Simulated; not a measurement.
# rocksalt-structured ThAs

The computed numbers are results of r²SCAN, scalar-relativistic (no spin polarisation) in a plane-wave PAW code at 500 eV, 10×10×10 k-mesh, Gaussian smearing of 0.05 eV. The datasets are the program's generated set soft_2.

```
Th As
1.0
     0.00000    3.00524    3.00524
     3.00524    0.00000    3.00524
     3.00524    3.00524    0.00000
Th As
1 1
Direct
  0.50000 0.50000 0.50000
  0.00000 0.00000 0.00000
```

The start was a prototype's sites filled with these elements; the Crystallography Open Database holds the compound in this structure.

The cell is relaxed to zero pressure at this level.

The cell has space group Fm-3m (read at 0.01 Å). In it the stress is 0.07, 0.07, 0.07, 0.00, 0.00, 0.00 GPa and the largest force component 0.000 eV/Å. Each change below starts from this cell, without further relaxation. Stress is in GPa, positive in compression, in the order xx, yy, zz, yz, xz, xy; energies are counted from the cell above and are free energies with the smearing's entropy, which match forces and stress in a metal.

Task: One atom was moved along a Cartesian axis, and these forces appeared. Which atom, and about how far?
| atom | Fx (eV/Å) | Fy | Fz |
| --- | --- | --- | --- |
| Th1 | -0.925 | 0.000 | 0.000 |
| As2 | 0.925 | 0.000 | 0.000 |

Result: Atom 1 (Th) is moved by 0.12 Å along x; the energy changes by 55.1 meV per cell. Moving the other atom the opposite way is the same thing.

Task: A single strain component, atoms carried along, gave the stress -6.08, -0.93, -0.93, 0.00, 0.00, 0.00. Which component, and about how large?

Result: An engineering strain of 3 % in xx; the energy changes by 32.5 meV per cell.

Task: All atoms and the cell are disturbed at random:
```xyz
2
Lattice="0.0325 3.0540 3.0195 3.0354 0.0011 3.0509 2.9925 3.0425 0.0440" Properties=species:S:1:pos:R:3 pbc="T T T"
Th    2.9576    3.0534    2.9394
As    0.0726   -0.0046    0.1178
```
Give the energy change, the stress and the forces.

Result: 304.2 meV per cell; stress 2.26, -3.19, 4.62, -0.03, -1.68, 0.12 GPa.
```
atom  Fx (eV/Å)      Fy      Fz
 Th1      1.100  -0.051   1.852
 As2     -1.100   0.051  -1.852
```

Spin–orbit coupling, which matters for such heavy elements, is left out. The cell is a metal with an odd number of electrons, and spin polarisation wasn't tried.

Cost: 4 timed runs behind this (r2SCAN single point; inputs of 2 atoms) needed 14 s to 1.8 min of wall time each, on 2 threads (processor not recorded). The program was a development build.
